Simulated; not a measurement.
## Relaxing Nb3Pb

The calculation used DFT PBE, scalar-relativistic, plane waves, PAW. Cutoff 420 eV, Γ-centred k mesh, Gaussian smearing, no spin polarisation in the final step.

The start puts Nb3Pb on the ReO3 structure type (Pm-3m, No. 221), with Pb in place of Re, Nb in place of O, at a guessed volume.

```
CELL_PARAMETERS angstrom
4.39082 0.00000 0.00000
0.00000 4.39082 0.00000
0.00000 0.00000 4.39082
ATOMIC_POSITIONS crystal
Nb 0.50000 0.00000 0.00000
Nb 0.00000 0.50000 0.00000
Nb 0.00000 0.00000 0.50000
Pb 0.00000 0.00000 0.00000
```

Cell and atoms relax at zero pressure; the relaxation can't lower the symmetry of the start. After a coarse first stage the cell is made exact in the group found at 0.06 Å.

The zero of energy is the elements' standard structures at the same level; no fitted shifts are applied.

Which crystal results?

It keeps Pm-3m (No. 221). The result has the ReO3 structure. Conventional cell: a = 5.263 Å. Nb is coordinated by 2 Pb at 2.63 Å; around Pb lie 6 Nb at 2.63 Å.

```cif
data_structure
_symmetry_space_group_name_H-M 'Pm-3m'
_symmetry_Int_Tables_number 221
_cell_length_a 5.2626
_cell_length_b 5.2626
_cell_length_c 5.2626
_cell_angle_alpha 90.000
_cell_angle_beta 90.000
_cell_angle_gamma 90.000
_cell_volume 145.74
loop_
_atom_site_label
_atom_site_type_symbol
_atom_site_symmetry_multiplicity
_atom_site_Wyckoff_symbol
_atom_site_fract_x
_atom_site_fract_y
_atom_site_fract_z
_atom_site_occupancy
Nb1 Nb 3 d 0.50000 0.00000 0.00000 1
Pb1 Pb 1 a 0.00000 0.00000 0.00000 1
```

What are its volume, energy, density and gap?

The volume per atom is 36.44 Å³. The density is 5.54 g/cm³ and the energy over the elements is 3.05 eV/atom. The gap on the 10×10×10 mesh is 0 eV (a metal).

The final run used a 10×10×10 mesh on its 4-atom cell and 0.10 eV smearing. For metals, differences of a few meV/atom aren't resolved. Spin–orbit coupling is left out. A structure relaxed within its symmetry needn't be a true minimum. The steps took about 90 core-seconds in all.

Cost: 3 runs of about 1.5 core-minutes in all, on Arm Neoverse V1 (shared hosts).